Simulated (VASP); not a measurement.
Input of a VASP 6.6.1 run:

INCAR

```
  PREC = Accurate
  ENCUT = 520
  EDIFF = 1E-7
  ISMEAR = 0
  SIGMA = 0.1
  LREAL = False
  LASPH = True
  NELM = 100
  ALGO = Fast
  ISIF = 2
  LWAVE = False
  LCHARG = True
  LDIPOL = True
  IDIPOL = 3
  DIPOL = 0.5 0.5 0.500
  GGA = PE
  IVDW = 12
  LELF = True
  LVHAR = True
  LVACPOTAV = True
  NBANDS = 17
```

KPOINTS

```
Automatic mesh
0
Gamma
  14 14 1
```

File POSCAR:

```
LiS
1.0
    3.2169615926      0.0000000000      0.0000000000
    0.0000000000      3.2169615926      0.0000000000
    0.0000000000      0.0000000000     30.0000000000
Li S
2 2
Direct
    0.0000000000      0.0000000000      0.5000000000
    0.5000000000      0.5000000000      0.5000000000
    0.0000000000      0.5000000000      0.5575969685
    0.5000000000      0.0000000000      0.4424030315
```

Potentials or basis: VASP PAW PBE potentials, release 64 (Li_sv, S).

The run is started by

```bash
$ cat potpaw_PBE.64/Li_sv/POTCAR potpaw_PBE.64/S/POTCAR > POTCAR
$ mpirun -np 1 vasp_std > vasp.out
```

Task: What does it give for the band gap on the k mesh?

Result: None (metal or under the smearing width).

Task: Predict the largest force.

Result: 0.004 eV/Å.

Forces in eV/Å, atoms in the order of the input:
```
Li   0.000  0.000  0.000
Li   0.000  0.000  0.000
S    0.000  0.000  0.004
S    0.000  0.000 -0.004
```

Timing: the PBE+D3(BJ) single point behind this (4 atoms in its input) needed 2.5 min of wall time on one MPI rank of Intel Xeon 6975P-C (Granite Rapids). The host was shared with other jobs, which can slow a run.
